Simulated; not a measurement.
## Relaxing iron (beta-Sn type)

Method: DFT, revPBE, plane waves (420 eV) with PAW, scalar-relativistic. (PAW data from PBE, frozen cores regenerated.)

k-point mesh 14×14×10, Fermi-Dirac smearing 0.05 eV, starting moments 2.50 ×2 μB. Cell and atoms relax.

Starting structure:

```
Fe
1.0
    -2.24559    2.24559    1.22609
     2.24559   -2.24559    1.22609
     2.24559    2.24559   -1.22609
Fe
2
Direct
  0.00000 0.00000 0.00000
  0.75000 0.25000 0.50000
```

**Question.** The pressure at the start is 8.4 GPa. By how much does the volume change?

**Answer.** From 12.37 to 12.23 Å³ per atom, -1.1 %. The final cell has a = 2.475 Å, b = 4.592 Å, c = 8.604 Å.

The cell has left the beta-Sn structure type; it ends in Fddd.

**Question.** How much energy does the relaxation gain?

**Answer.** 420.5 meV per atom.

The k-point mesh keeps fewer symmetry operations than the starting structure has, so the cell can leave it.

**Question.** Which magnetic state does it end in?

**Answer.** ferromagnetic, net 2.55 μB per atom; moments 2.60 ×2 μB.

Cost: the revPBE relaxation behind this (2 atoms in its input) took 5.9 min (wall time) on 2 threads (processor not recorded). The program was a development build.
